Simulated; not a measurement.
# TlCl: a single-point run

The task is a single-point run on TlCl. The structure is shown as the input types it.

The COD entry's cell or inner coordinates are ideal or old and differ from later refinements, so a difference from it is no clean test against experiment.

Computed with an electronic-structure code (density functional or hybrid calculation with the settings of its input, plane waves (as first typed), unless a step's input says otherwise).

## Step 1: Starting point

It takes space group Pm-3m (No. 221, cubic). Conventional cell: a = 3.794 Å, b = 3.794 Å, c = 3.794 Å, α = 90.00°, β = 90.00°, γ = 90.00°. Tl (site symmetry m-3m) has 8 Cl at 3.29 Å as nearest neighbours. Around Cl (site symmetry m-3m) lie 8 Tl at 3.29 Å.

Structure file:

```
CELL_PARAMETERS angstrom
3.79363 0.00000 0.00000
0.00000 3.79363 0.00000
0.00000 0.00000 3.79363
ATOMIC_POSITIONS crystal
Tl 0.00000 0.00000 0.00000
Cl 0.50000 0.50000 0.50000
```

## Step 2: The calculation

input.yaml reads:

```yaml
crystal:
  lattice:
    - [3.7936346873, 0.0, 0.0]
    - [0.0, 3.7936346873, 0.0]
    - [0.0, 0.0, 3.7936346873]
  atoms:
    - { symbol: Tl, position: [0.0, 0.0, 0.0] }
    - { symbol: Cl, position: [0.5, 0.5, 0.5] }
kpoints:
  mp_grid: { grid: [4, 4, 4] }
hamiltonian:
  xc: pbe
scf:
  occupations: { method: fixed }
  n_extra_bands: 4
  mixing: { beta: 5.0 }
  max_iter: 73
output:
  forces: true
  stress: true
  eigenvalues: true
```

Command:

```
> dft run input.yaml --threads 4 --pin off --max-ram 3686MiB --backend cpu --events-out ev --progress --plain --runs-dir out
```

**Question.** How will this run end, and is anything wrong with its input?

The program refused the input before any cycle. The line that matters: «invalid value for `scf.mixing.beta`: must be finite and in (0, 1]; got 5»

Look at the input: scf.mixing.beta is 5.0. A value lies outside the range that the key allows.

What to do: delete scf.mixing.beta (the default then holds).

Cost: the run behind this (2 atoms in its input) lasted 0.1 s of wall time on 4 threads of Intel Xeon at 2.5 GHz (Skylake/Cascade Lake). The host was shared, and the program was a development build.
